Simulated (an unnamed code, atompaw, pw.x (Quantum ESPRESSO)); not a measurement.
**tantalum: does the PAW (atompaw) potential hold in the solid?**

```
Element                 : tantalum (Ta)
Generator               : atompaw 4.2.0.5
Type                    : PAW
Functional              : LDA (PW92)
Relativity              : scalar-relativistic
Frozen core             : [Kr] 4d10 4f14
Valence charge          : 13
Reference configuration : 5s2 5p6 5d3 6s1.5 6p0.5
Partial waves           : 5s (bound): rc 1.30 bohr; 6s (bound): rc 2.80 bohr; 5p (bound): rc 1.40 bohr; 6p (bound): rc 2.80 bohr; 5d (bound): rc 2.80 bohr; 5d channel at 10.55 Ry: rc 2.80 bohr; 5f channel at 0.3 Ry: rc 2.80 bohr
Local potential         : bessel scheme, radius 2.15 bohr
Core correction         : smooth core density matched at 1.60 bohr
Augmentation charge     : besselshape compensation charge, radius 2.10 bohr; PAW radius 2.80 bohr; waves and projectors: custom rrkj vanderbiltortho
```

Atomic tests: cutoffs needed: 40 Ry and 80 Ry (the cutoffs (Ry, on a coarse ladder) from which the occupation-weighted sum of valence levels, in a spherical-Bessel basis at the reference potential, stays within 10 and 1 mRy of its value at 400 Ry); ghost test: no extra level below or beside the all-electron valence levels (s, p, d, f tested) (spherical-Bessel basis up to 400 Ry, 20 bohr box); lowest eigenvalue of the overlap operator: 0.15 (d channel).

Crystal test: bcc Ta in pw.x 7.5, no spin, 14³ k-points, Fermi–Dirac smearing 0.01 Ry, cutoffs 100/900 Ry. The reference is all-electron LAPW (unnamed code) with the same functional, mesh and smearing; V0 and B0 come from Birch–Murnaghan fits to the pressures at five volumes. Errors are pseudo minus all-electron; Δ is the rms difference of the E(V) curves that follow from these fits, minima aligned, over ±6 % about the mean V0. Mesh and smearing are coarse, so the numbers serve the comparison and aren't converged zero-temperature values; the lattice is a test structure that the element need not adopt.

All-electron: a0 = 3.255 Å (V0 = 17.24 Å³/atom), B0 = 217.7 GPa.

**Question.** How far does the potential miss the all-electron equation of state?

**Answer.** mean pressure error (GPa): +24.34. The pressure does not cross zero within the volumes sampled, so no fit is given. The largest radius (2.80 bohr) exceeds half the bond length (2.66 bohr), so the spheres overlap, which is one possible source of error among others. This is a poor potential for the solid.

```csv
V (Å³/atom),P all-electron (GPa),P pseudo (GPa)
16.272,13.97,42.35
16.700,7.30,33.45
17.128,1.38,25.51
17.556,-3.88,18.46
17.984,-8.54,12.16
```

**Question.** At the middle volume, how do free energy and pressure move when the wave cutoff is lowered (ecutrho held at 900 Ry)?

**Answer.**

| cutoff (Ry) | shift of F (meV/atom) | shift of P (GPa) |
| --- | --- | --- |
| 45 | +26.9 | -0.76 |
| 60 | +18.9 | -0.22 |
| 80 | +2.3 | -0.21 |

Input at the middle volume:

```
&control
  calculation='scf', prefix='x', pseudo_dir='./', outdir='./tmp', tstress=.true., disk_io='none'
/
&system
  ibrav=0, nat=1, ntyp=1, ecutwfc=100, ecutrho=900, nbnd=14,
  occupations='smearing', smearing='fd', degauss=0.01
/
&electrons
  conv_thr=1e-09, mixing_beta=0.4, electron_maxstep=70
/
ATOMIC_SPECIES
Ta 1.0 Ta.UPF
CELL_PARAMETERS angstrom
  -1.62386113 1.62386113 1.62386113
  1.62386113 -1.62386113 1.62386113
  1.62386113 1.62386113 -1.62386113
ATOMIC_POSITIONS crystal
Ta 0.0000 0.0000 0.0000
K_POINTS automatic
14 14 14 0 0 0
```

```bash
pw.x < Ta.scf.in > Ta.scf.out
```

Lines of the output:

```
Message from routine setup:
     using ibrav=0 with symmetry is DISCOURAGED, use correct ibrav instead
     lattice parameter (alat)  =       5.3151  a.u.
     unit-cell volume          =     115.5855 (a.u.)^3
     number of electrons       =        13.00
     number of Kohn-Sham states=           14
     kinetic-energy cutoff     =     100.0000  Ry
     charge density cutoff     =     900.0000  Ry
     scf convergence threshold =      1.0E-09
     Exchange-correlation= SLA PW NOGX NOGC
     number of k points=   104  Fermi-Dirac smearing, width (Ry)=  0.0100
     iteration #  1     ecut=   100.00 Ry     beta= 0.40
     total energy              =    -708.70110134 Ry
     estimated scf accuracy    <       0.03839054 Ry
     iteration #  2     ecut=   100.00 Ry     beta= 0.40
     total energy              =    -708.69795475 Ry
     estimated scf accuracy    <       0.00520465 Ry
     iteration #  3     ecut=   100.00 Ry     beta= 0.40
     total energy              =    -708.69881047 Ry
     estimated scf accuracy    <       0.00025403 Ry
     iteration #  4     ecut=   100.00 Ry     beta= 0.40
     total energy              =    -708.69886494 Ry
     estimated scf accuracy    <       0.00002207 Ry
     iteration #  5     ecut=   100.00 Ry     beta= 0.40
     total energy              =    -708.69888481 Ry
     estimated scf accuracy    <       0.00000394 Ry
     iteration #  6     ecut=   100.00 Ry     beta= 0.40
     total energy              =    -708.69888513 Ry
     estimated scf accuracy    <          1.4E-09 Ry
     iteration #  7     ecut=   100.00 Ry     beta= 0.40
     total energy              =    -708.69888514 Ry
     estimated scf accuracy    <          2.2E-09 Ry
     iteration #  8     ecut=   100.00 Ry     beta= 0.40
     the Fermi energy is    18.8309 ev
!    total energy              =    -708.69888514 Ry
     estimated scf accuracy    <          8.4E-10 Ry
     smearing contrib. (-TS)   =      -0.00541389 Ry
     The total energy is F=E-TS. E is the sum of the following terms:
     one-electron contribution =      -9.54215602 Ry
     hartree contribution      =      17.94725104 Ry
     xc contribution           =     -17.78769785 Ry
     ewald contribution        =    -100.21180189 Ry
     one-center paw contrib.   =    -599.09906652 Ry
     convergence has been achieved in   8 iterations
          total   stress  (Ry/bohr**3)                   (kbar)     P=      255.09
     Message from routine punch:
     Nothing written, as per user request (disk_io='none')
```

The run at the middle volume (104 k-points, 8 iterations) took about 41 s on one core of a shared host (AMD EPYC 7R43 64-Core Processor, 256 threads, 1004 GiB, load 32).
